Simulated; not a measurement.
# Li5Sn2: a short molecular-dynamics run

What does Li5Sn2 do over 20 steps of 1.5 fs at constant energy, with velocities drawn for 900 K? The cell is a distorted structure of 7 atoms, taken as it stands, without a relaxation.

Method: DFT PBE, plane waves, PAW, scalar-relativistic, no spin polarisation.

## Step 1: The system as given

The cell holds 7 atoms (Li5Sn2): a = 4.787 Å, b = 4.819 Å, c = 7.292 Å, α = 108.25°, β = 109.71°, γ = 59.62°.

As a file:

```cif
data_structure
_symmetry_space_group_name_H-M 'P 1'
_symmetry_Int_Tables_number 1
_cell_length_a 4.7867
_cell_length_b 4.8185
_cell_length_c 7.2923
_cell_angle_alpha 108.251
_cell_angle_beta 109.712
_cell_angle_gamma 59.616
_cell_volume 134.47
loop_
_atom_site_label
_atom_site_type_symbol
_atom_site_fract_x
_atom_site_fract_y
_atom_site_fract_z
_atom_site_occupancy
Sn1 Sn 0.09063 0.04417 0.20774 1
Sn2 Sn 0.89624 0.94238 0.78152 1
Li1 Li 0.50848 0.46877 0.49249 1
Li2 Li 0.21772 0.19459 0.61005 1
Li3 Li 0.76636 0.81126 0.37209 1
Li4 Li 0.35123 0.34807 0.05379 1
Li5 Li 0.60940 0.66549 0.93613 1
```

## Step 2: The run

input.yaml

```yaml
crystal:
  lattice:
    - [2.371322, 4.158011, -0.018574]
    - [-2.403024, 4.176314, 0.046279]
    - [-0.079872, -2.755802, 6.751015]
  atoms:
    - { symbol: Sn, position: [0.090626, 0.044174, 0.207736] }
    - { symbol: Sn, position: [0.896244, 0.94238, 0.781522] }
    - { symbol: Li, position: [0.508484, 0.468774, 0.492488] }
    - { symbol: Li, position: [0.217724, 0.194585, 0.610054] }
    - { symbol: Li, position: [0.766362, 0.81126, 0.372089] }
    - { symbol: Li, position: [0.35123, 0.34807, 0.053787] }
    - { symbol: Li, position: [0.609402, 0.665488, 0.936126] }
kpoints:
  mp_grid: { grid: [2, 2, 1] }
magnetization:
  spin_polarized: false
scf:
  occupations: { method: cold, width: 0.15 }
hamiltonian:
  pseudopotentials: { kind: paw }
  xc: pbe
basis:
  ecutwfc: 420
md:
  timestep: 1.5
  n_steps: 20
  ensemble: nve
  temperature: 900.0
  initial_velocities: maxwell_boltzmann
  seed: 577824
```

Started as:

```sh
> dft run input.yaml --threads 2 --pin off --max-ram 2560MiB --backend cpu --events-out ev --progress --plain --runs-dir out
```

Log, cut to the lines that bear on the results:

```text
Warning: md: disabling space-group detection — thermal motion breaks the input geometry's symmetry, so no spatial operation reduces the k-mesh or symmetrises the density; time reversal is kept, so that k and −k are solved as one point where they differ and the mesh holds both, and exact [...]
Warning: RAYON_NUM_THREADS=2 ignored (pool sized by the plan → 2); use --threads N
[...]
Pseudopotentials: kind: paw
Pseudopotential: Sn, paw, valence charge 14, recommended cutoff 420 eV (normal), Sn.paw
Pseudopotential: Li, paw, valence charge 3, recommended cutoff 420 eV (normal), Li.paw
Functional definition: PBE
[...]
Crystal: 7 atoms, lattice volume = 134.471 Å³
Basis set: ecut = 420 eV, 2595 PW (Γ), exchange–correlation on 64×72×100 points (8 copies of the dense FFT grid, shifted against one another)
Bands: 29, of which v1, the nominal top of the filled ones, is band 22 counted from 1 (21 counted from 0)
Symmetry: 1 space group operations
k-points: 4
[...]
SCF iter   1: F=—  HF=-13073.777991 eV  |F-HF|=—  |Δ(HF+E_count)|=         —  Δρ=5.71e-3  dr2=1.02e-1  ethr=1.77e-3  ⟨swp⟩=10.0  Hψ=620  notcnv=0
[...]
md step     0: t =     0.00 fs  T =   900.0 K  F+E_penalty+E_count = -13073.75343400 eV  E_kin = 0.698004 eV  conserved = -13073.05543001 eV  (9 SCF iters)
[...]
md step     5: t =     7.50 fs  T =   670.9 K  F+E_penalty+E_count = -13073.57558451 eV  E_kin = 0.520343 eV  conserved = -13073.05524113 eV  (4 SCF iters)
[...]
md step     6: t =     9.00 fs  T =   612.9 K  F+E_penalty+E_count = -13073.53052001 eV  E_kin = 0.475339 eV  conserved = -13073.05518061 eV  (3 SCF iters)
[...]
SCF iter   3: F=-13073.484590 eV  HF=-13073.484590 eV  |F-HF|=1.84e-9  |Δ(HF+E_count)|=   2.22e-8  S|Δr|=    0.00e0  Δρ=1.92e-6  dr2=6.00e-9  ethr=1.63e-11  ⟨swp⟩=4.2  Hψ=338  notcnv=0
```

## Step 3: The output, continued

The log, continued, cut to the lines that bear on the results:

```text
[...]
md step     7: t =    10.50 fs  T =   553.8 K  F+E_penalty+E_count = -13073.48458967 eV  E_kin = 0.429475 eV  conserved = -13073.05511430 eV  (3 SCF iters)
[...]
md step    10: t =    15.00 fs  T =   385.5 K  F+E_penalty+E_count = -13073.35384286 eV  E_kin = 0.298944 eV  conserved = -13073.05489936 eV  (7 SCF iters)
[...]
md step    13: t =    19.50 fs  T =   264.9 K  F+E_penalty+E_count = -13073.26015850 eV  E_kin = 0.205454 eV  conserved = -13073.05470495 eV  (3 SCF iters)
[...]
md step    16: t =    24.00 fs  T =   230.3 K  F+E_penalty+E_count = -13073.23324798 eV  E_kin = 0.178642 eV  conserved = -13073.05460599 eV  (3 SCF iters)
[...]
md step    19: t =    28.50 fs  T =   299.6 K  F+E_penalty+E_count = -13073.28704922 eV  E_kin = 0.232344 eV  conserved = -13073.05470524 eV  (3 SCF iters)
[...]
E sigma→0 (E₀):  -13073.317928 eV
Entropy (-TS):   -0.010190 eV (-1.456 meV/atom)
Fermi energy:    5.790833 eV
Step filling:    the computed levels leave a gap of 0.1826 eV = 1.2 smearing widths at the electron count; against every level under it full and every level over it empty, smearing changes F+E_penalty+E_count by +2.034 meV and its σ→0 estimate by +5.431 meV
[...]
--- Forces (eV/Å), atoms counted from 1 ---
  atom   1  Sn     0.57153013     0.36742738     0.07394437
  atom   2  Sn     0.71192154     0.11510028     0.00914064
  atom   3  Li    -0.38511953     0.17687891     0.02489638
  atom   4  Li    -0.18780970    -0.39186803     0.45290345
  atom   5  Li     0.42611061     0.16470477    -0.16419218
  atom   6  Li    -0.96703405    -0.91181137    -0.38457646
  atom   7  Li    -0.16959436     0.47956914    -0.01211409
[...]
--- MD trajectory: 20 steps, t = 0.0 → 30.0 fs ---
  final state: T = 343.7 K   F+E_penalty+E_count = -13073.32132500 eV   E_kin = 0.266537 eV
  conserved energy: peak-to-peak 8.240e-4 eV (1.177e-4 eV/atom) over 30.0 fs
```

It took 18 s on 2 threads of Arm Neoverse N1, shared host; peak memory 0.42 GiB.

## Step 4: What the atoms did

The trajectory, every 2 steps (energies from step 0); msd is the mean square displacement from the start, the centre of mass held:

```tsv
time (fs)	T (K)	potential energy change (meV/atom)	total energy change (meV/atom)	msd Li (Å²)	msd Sn (Å²)
0.0	900	0.0	0.00	0.000	0.000
3.0	825	8.3	0.01	0.003	0.000
6.0	726	19.3	0.02	0.011	0.000
9.0	613	31.8	0.04	0.024	0.000
12.0	495	44.9	0.06	0.039	0.001
15.0	385	57.1	0.08	0.055	0.001
18.0	297	66.9	0.10	0.070	0.001
21.0	242	73.0	0.11	0.083	0.002
24.0	230	74.3	0.12	0.092	0.002
27.0	265	70.4	0.11	0.097	0.003
30.0	344	61.7	0.09	0.099	0.004
```

time (fs), T (K) and a bar:
```
      0.0        900 ##############################
      1.5        866 ############################
      3.0        825 ###########################
      4.5        778 #########################
      6.0        726 ######################
      7.5        671 ####################
      9.0        613 #################
     10.5        554 ##############
     12.0        495 ############
     13.5        438 #########
     15.0        385 #######
     16.5        338 #####
     18.0        297 ###
     19.5        265 ##
     21.0        242 #
     22.5        231 
     24.0        230 
     25.5        242 #
     27.0        265 ##
     28.5        300 ###
     30.0        344 #####
```

## Step 5: Positions and forces

Positions (Å) and forces (eV/Å):

```xyz
7
Lattice="2.371 4.158 -0.019 -2.403 4.176 0.046 -0.080 -2.756 6.751" Properties=species:S:1:pos:R:3:forces:R:3 pbc="T T T" time_fs=3.0 T=825 dE=0.0583
Sn    0.092   -0.008    1.403   -0.241   -0.099   -0.101
Sn   -0.210    5.504    5.302    0.265    0.148    0.030
Li    0.083    2.700    3.337   -0.247    0.208    0.032
Li    0.011    0.069    4.089   -0.092   -0.272    0.429
Li   -0.181    5.539    2.545    0.302    0.048   -0.280
Li    0.062    2.818    0.405   -0.074   -0.194   -0.099
Li   -0.203    2.703    6.340    0.087    0.160   -0.011
7
Lattice="2.371 4.158 -0.019 -2.403 4.176 0.046 -0.080 -2.756 6.751" Properties=species:S:1:pos:R:3:forces:R:3 pbc="T T T" time_fs=7.5 T=671 dE=0.1778
Sn    0.092   -0.004    1.404   -0.174   -0.043   -0.168
Sn   -0.221    5.497    5.301    0.345    0.137    0.055
Li    0.143    2.683    3.339   -0.332    0.304    0.053
Li    0.026    0.112    4.047   -0.128   -0.371    0.543
Li   -0.203    5.525    2.554    0.435    0.060   -0.299
Li    0.164    2.891    0.451   -0.218   -0.375   -0.158
Li   -0.163    2.662    6.340    0.073    0.287   -0.027
7
Lattice="2.371 4.158 -0.019 -2.403 4.176 0.046 -0.080 -2.756 6.751" Properties=species:S:1:pos:R:3:forces:R:3 pbc="T T T" time_fs=12.0 T=495 dE=0.3144
Sn    0.092    0.000    1.404   -0.037    0.041   -0.187
Sn   -0.232    5.490    5.300    0.429    0.118    0.060
Li    0.192    2.675    3.342   -0.395    0.374    0.071
Li    0.038    0.144    4.021   -0.167   -0.440    0.626
Li   -0.212    5.512    2.554    0.545    0.073   -0.309
Li    0.259    2.953    0.493   -0.411   -0.563   -0.215
Li   -0.121    2.629    6.339    0.037    0.396   -0.046
7
Lattice="2.371 4.158 -0.019 -2.403 4.176 0.046 -0.080 -2.756 6.751" Properties=species:S:1:pos:R:3:forces:R:3 pbc="T T T" time_fs=15.0 T=385 dE=0.3996
Sn    0.092    0.003    1.404    0.092    0.112   -0.165
Sn   -0.238    5.486    5.299    0.482    0.106    0.054
Li    0.220    2.675    3.345   -0.421    0.396    0.076
Li    0.043    0.159    4.013   -0.189   -0.466    0.655
Li   -0.210    5.505    2.549    0.593    0.085   -0.308
Li    0.317    2.986    0.518   -0.561   -0.685   -0.257
Li   -0.092    2.612    6.338    0.003    0.453   -0.055
7
Lattice="2.371 4.158 -0.019 -2.403 4.176 0.046 -0.080 -2.756 6.751" Properties=species:S:1:pos:R:3:forces:R:3 pbc="T T T" time_fs=18.0 T=297 dE=0.4682
Sn    0.092    0.006    1.404    0.240    0.191   -0.120
Sn   -0.245    5.482    5.298    0.534    0.096    0.043
Li    0.242    2.681    3.349   -0.434    0.393    0.077
Li    0.046    0.167    4.013   -0.203   -0.476    0.658
Li   -0.201    5.499    2.541    0.613    0.099   -0.299
Li    0.368    3.010    0.539   -0.714   -0.797   -0.300
Li   -0.063    2.602    6.336   -0.035    0.493   -0.058
7
Lattice="2.371 4.158 -0.019 -2.403 4.176 0.046 -0.080 -2.756 6.751" Properties=species:S:1:pos:R:3:forces:R:3 pbc="T T T" time_fs=22.5 T=231 dE=0.5200
Sn    0.092    0.011    1.403    0.450    0.303   -0.028
Sn   -0.254    5.476    5.297    0.609    0.089    0.024
Li    0.264    2.697    3.357   -0.431    0.344    0.066
Li    0.045    0.169    4.029   -0.210   -0.462    0.614
Li   -0.172    5.492    2.521    0.586    0.124   -0.266
Li    0.427    3.028    0.564   -0.909   -0.921   -0.359
Li   -0.021    2.598    6.332   -0.095    0.523   -0.051
7
Lattice="2.371 4.158 -0.019 -2.403 4.176 0.046 -0.080 -2.756 6.751" Properties=species:S:1:pos:R:3:forces:R:3 pbc="T T T" time_fs=27.0 T=265 dE=0.4931
Sn    0.092    0.016    1.403    0.569    0.369    0.048
Sn   -0.262    5.470    5.296    0.677    0.097    0.012
Li    0.275    2.724    3.366   -0.408    0.252    0.044
Li    0.038    0.158    4.062   -0.201   -0.424    0.525
Li   -0.127    5.489    2.493    0.503    0.149   -0.210
Li    0.460    3.020    0.578   -0.995   -0.955   -0.390
Li    0.019    2.608    6.327   -0.146    0.511   -0.030
7
Lattice="2.371 4.158 -0.019 -2.403 4.176 0.046 -0.080 -2.756 6.751" Properties=species:S:1:pos:R:3:forces:R:3 pbc="T T T" time_fs=30.0 T=344 dE=0.4321
Sn    0.093    0.020    1.402    0.572    0.367    0.074
Sn   -0.266    5.466    5.296    0.712    0.115    0.009
Li    0.275    2.746    3.373   -0.385    0.177    0.025
Li    0.031    0.144    4.092   -0.188   -0.392    0.453
Li   -0.089    5.489    2.472    0.426    0.165   -0.164
Li    0.467    3.000    0.582   -0.967   -0.912   -0.385
Li    0.043    2.623    6.323   -0.170    0.480   -0.012
```

## Step 6: Outcome

```
                             quantity                          value
                               length             20 steps of 1.5 fs
     temperature, first and last step                  900 and 344 K
             temperature, second half  mean 285 K, from 230 to 385 K
        potential energy, second half    +68 meV/atom from the start
   largest change of the total energy                  0.12 meV/atom
mean square displacement, second half          Li 0.083, Sn 0.002 Å²
```

What this shows: The temperature starts at 900 K and averages 285 K in the second half, where it ranges from 230 to 385 K. The total energy strays from its start by at most 0.12 meV/atom, 0.2 % of the mean kinetic energy, which is good for a step of 1.5 fs. No atom gets farther than 0.57 Å from its start, with the drift of the whole removed, against a typical distance of 2.7 Å between sites at the start. Settings off the usual here: kpoints.mp_grid.grid; they were drawn at random, not all are sound, and the numbers needn't be the system's own. A run of 30 fs with 7 atoms shows the motion but fixes no equilibrium value. The k-mesh is coarse.
